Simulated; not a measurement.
Level of theory: DFT PBE, scalar-relativistic, plane waves, PAW. Settings: cutoff 420 eV, Γ-centred meshes spaced at most about 0.3 Å⁻¹ (2π included), Gaussian smearing. No spin polarisation.

Each guess is relaxed in cell and atoms at zero pressure, on a coarse mesh first where it starts far from rest and then on a converged one. The steps can't lower the symmetry of the start, but it can rise. Energies are static (0 K, no zero-point motion).

Two unrelaxed guesses for Sn3GeO8:

A.

```
CELL_PARAMETERS angstrom
3.96270 2.28787 3.23553
-3.96270 2.28787 3.23553
0.00000 -4.57573 3.23553
ATOMIC_POSITIONS crystal
Sn 0.50000 0.00000 0.50000
Sn 0.50000 0.50000 0.00000
Sn 0.00000 0.50000 0.50000
Ge 0.00000 0.00000 0.00000
O 0.34170 0.34170 0.34170
O 0.15830 0.65830 0.84170
O 0.84170 0.15830 0.65830
O 0.65830 0.84170 0.15830
O 0.65830 0.65830 0.65830
O 0.84170 0.34170 0.15830
O 0.15830 0.84170 0.34170
O 0.34170 0.15830 0.84170
```

B.

```
CELL_PARAMETERS angstrom
3.58873 -3.58873 0.00000
3.58873 3.58873 0.00000
0.00000 0.00000 6.83292
ATOMIC_POSITIONS crystal
Sn 0.50000 0.50000 0.25000
Sn 0.50000 0.50000 0.75000
Sn 0.00000 0.00000 0.50000
Ge 0.00000 0.00000 0.00000
O 0.19403 0.19403 0.25000
O 0.19403 0.19403 0.75000
O 0.80597 0.80597 0.25000
O 0.80597 0.80597 0.75000
O 0.69403 0.30597 0.00000
O 0.69403 0.30597 0.50000
O 0.30597 0.69403 0.00000
O 0.30597 0.69403 0.50000
```

Question: Do they relax into the same structure? If not, which is lower?

Answer: No. B ends lower, by 109 meV/atom. A: R-3 at 14.7 Å³/atom → R-3 at 10.9 Å³/atom; B: Cmmm at 14.7 Å³/atom → Cmmm at 11.8 Å³/atom. Counting O atoms around Ge and Sn (those within 1.25 times the shortest such distance or 1.15 times the sum of covalent radii, 1.27 where that leaves under three), the end of A and the end of B both have Sn 6, Ge 6. End of A. Conventional cell: a = 7.096 Å, c = 8.964 Å. Sn has 6 O at 2.06–2.16 Å; Ge has 6 O at 1.95 Å; O on a site of symmetry 3 has 3 Sn at 2.06 Å; 1 more site not described. End of B. Conventional cell: a = 6.692 Å, b = 6.721 Å, c = 6.319 Å. Around Sn on a site of symmetry mmm lie 6 O at 2.06–2.10 Å; around Ge lie 6 O at 1.94–1.96 Å; around O on a site of symmetry 2mm lie 1 Ge at 1.96 Å and 2 Sn at 2.07 Å; 3 more sites not described.

Cells without such a test can be saddle points. Shaken at random and relaxed again, the end of A came back.
